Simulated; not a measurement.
# Hf, bcc: geometry optimisation

The calculation used an electronic-structure code, DFT, revPBE, plane waves (420 eV) with PAW, scalar-relativistic. (PAW data from PBE, frozen cores regenerated.)

k-point mesh 12×12×12, Fermi-Dirac smearing 0.1 eV, no spin polarisation. Cell and atoms relax.

Starting structure:

```
Hf
1.0
    -1.77529    1.77529    1.77529
     1.77529   -1.77529    1.77529
     1.77529    1.77529   -1.77529
Hf
1
Cartesian
  0.0000 0.0000 0.0000
```

Task: The pressure at the start is 1.9 GPa. By how much does the volume change?

Result: From 22.38 to 22.83 Å³ per atom, 2.0 %. The final cell has a = 3.574 Å.

Task: How much energy does the relaxation gain?

Result: 2.6 meV per atom.

Cost: the revPBE relaxation behind this took 2 s on 2 threads of Intel Xeon 6975P-C (Granite Rapids). The host was shared, and the program was a development build.
